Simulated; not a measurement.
# BaMgF4: the band gap up the ladder of functionals

An exercise on one series of results from a longer session: the logs are not shown, and one member is left open.

The runs shown are made with an electronic-structure code. PAW datasets, plane waves. The cell comes from a prototype generator: it can be a known phase or a hypothetical one. Spin polarisation is off.

## Starting point

The cell was relaxed beforehand with r2SCAN.

Space group P4/mmm (No. 123), tetragonal; a = 3.835 Å, c = 5.926 Å in the conventional setting, 14.52 Å³ an atom. Around Mg lie 8 F at 2.27 Å; around F lie 2 Mg at 2.27 Å and 1 F at 2.44 Å and 2 Ba at 2.59 Å; around Ba lie 8 F at 2.59 Å.

Structure file:

```xyz
6
Lattice="3.8350 0.0000 0.0000 0.0000 3.8350 0.0000 0.0000 0.0000 5.9255" Properties=species:S:1:pos:R:3 pbc="T T T"
Mg    0.0000    0.0000    0.0000
F     0.0000    1.9175    4.7045
F     0.0000    1.9175    1.2210
Ba    1.9175    1.9175    2.9628
F     1.9175    0.0000    1.2210
F     1.9175    0.0000    4.7045
```

The first run:

Input file input.yaml:

```yaml
crystal:
  lattice:
    - [3.8349710224, 0.0, 0.0]
    - [0.0, 3.8349710224, 0.0]
    - [0.0, 0.0, 5.925526017]
  atoms:
    - { symbol: Mg, position: [0.0, 0.0, 0.0] }
    - { symbol: F, position: [0.0, 0.5, 0.7939364081] }
    - { symbol: F, position: [0.0, 0.5, 0.2060635919] }
    - { symbol: Ba, position: [0.5, 0.5, 0.5] }
    - { symbol: F, position: [0.5, 0.0, 0.2060635919] }
    - { symbol: F, position: [0.5, 0.0, 0.7939364081] }
kpoints:
  mp_grid: { grid: [6, 6, 4] }
  band_path:
    path:
      - [[0.0, 0.0, 0.0], [7.223588190585e-52, 0.5, 0.0], [0.5, 0.5, 0.0], [0.0, 0.0, 0.0], [0.0, 0.0, 0.5], [7.223588190585e-52, 0.5, 0.5], [0.5, 0.5, 0.5], [0.0, 0.0, 0.5]]
      - [[7.223588190585e-52, 0.5, 0.0], [7.223588190585e-52, 0.5, 0.5]]
      - [[0.5, 0.5, 0.0], [0.5, 0.5, 0.5]]
    npoints: 10
hamiltonian:
  xc: pbe
scf:
  occupations: { method: fermi_dirac, width: 0.02 }
  n_extra_bands: 5
output:
  forces: true
  stress: true
  eigenvalues: true
```

On the command line:

```console
> dft run input.yaml --threads 4 --pin off --max-ram 6451MiB --backend cpu --events-out ev --progress --plain --runs-dir out
```

Steps of the session up to this table: PBE bands along the symmetry lines; r2SCAN at the same geometry; HSE06; PBE+SOC at the same geometry; PBE0.

One of the session's tables, all rows but one given; the rest of the session is left out.

| level | gap (eV) |
| --- | --- |
| PBE | ? |
| r2SCAN | 5.68 |
| HSE06 | 7.05 |
| PBE+SOC | 5.11 |
| PBE0 | 7.82 |

Estimate the missing values for PBE.

As computed: gap (eV): 5.13. In the column «gap (eV)» it lies between PBE+SOC (5.11) and r2SCAN (5.68).

Meshes: PBE 6×6×4, r2SCAN 6×6×4, HSE06 4×4×4, PBE+SOC 6×6×4, PBE0 4×4×4

PBE+SOC gives the least gap, 5.11 eV, and PBE0 the largest, 7.82 eV. PBE reaches 73 % of the HSE06 value, and r2SCAN 81 %. PBE0 lies 0.77 eV above HSE06, which differs from it by screening the long-range exchange.

Limits of these values: Warnings in the runs' records: stress scf threshold loose, stress exchange threshold loose.

Time and hardware: 5 timed runs behind this (inputs of 6 atoms) took 2.8 to 45 s of wall time each (median 14 s), on 4 threads of Arm Neoverse V1. Among them: PBE band structure, 2.8 s; r2SCAN single point, 4.5 s; PBE0 single point, 44 s; HSE06 single point, 45 s. The times give a sense of scale, and aren't a controlled comparison. The hosts were shared, and the program was a development build.
